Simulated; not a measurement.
# Ti3NO2 (P-3m1)

Computed with an electronic-structure code, DFT PBE, scalar-relativistic, plane waves, PAW.

Settings: cutoff 420 eV, Γ-centred mesh 12×12×6 on the computed 6-atom cell, Gaussian smearing of 0.10 eV; no spin polarisation.

The structure is relaxed at this level of theory with its symmetry kept, and needn't be the ground state of this composition.

Space group P-3m1 (No. 164). a = 2.974 Å, b = 2.974 Å, c = 7.690 Å, α = 90.00°, β = 90.00°, γ = 120.00°
```tsv
atom	site	symmetry	x	y	z
Ti	2d	3m.	0.3333	0.6667	0.6485
Ti	1a	-3m.	0.0000	0.0000	0.0000
N	1b	-3m.	0.0000	0.0000	0.5000
O	2d	3m.	0.3333	0.6667	0.1735
```

```json
{
 "Space group": "P-3m1 (No. 164)",
 "Volume per atom": "9.81 Å³",
 "Formation energy from the elements' standard states (uncorrected)": "-2.148 eV/atom",
 "Kohn–Sham band gap": "none (metal)",
 "Density of states at the Fermi level": "3.4 states/eV per cell",
 "Orbital (Löwdin) character within 0.5 eV of the Fermi level": "Ti 3d 89 %",
 "Bader charge by site (e)": "Ti (2 in the cell) 1.63, Ti (1 in the cell) 1.50, N (1 in the cell) -1.83, O (2 in the cell) -1.47"
}
```

A magnetic start lost its moments in a first run, so spin was left out; other magnetic orders weren't tried.

The cell was found from a structure generator's guess, not taken from experiment. Löwdin shares on free-atom orbitals overweight diffuse shells.

Wall-clock times with 6 atoms in the input, where recorded: PBE single point (2 runs), 24 s to 3 min each; PBE cell relaxation, 2.4 min. They ran on one thread of Intel Xeon at 2.5 GHz (Skylake/Cascade Lake). This isn't a like-for-like benchmark. The hosts were shared with other jobs. The program was a development build.
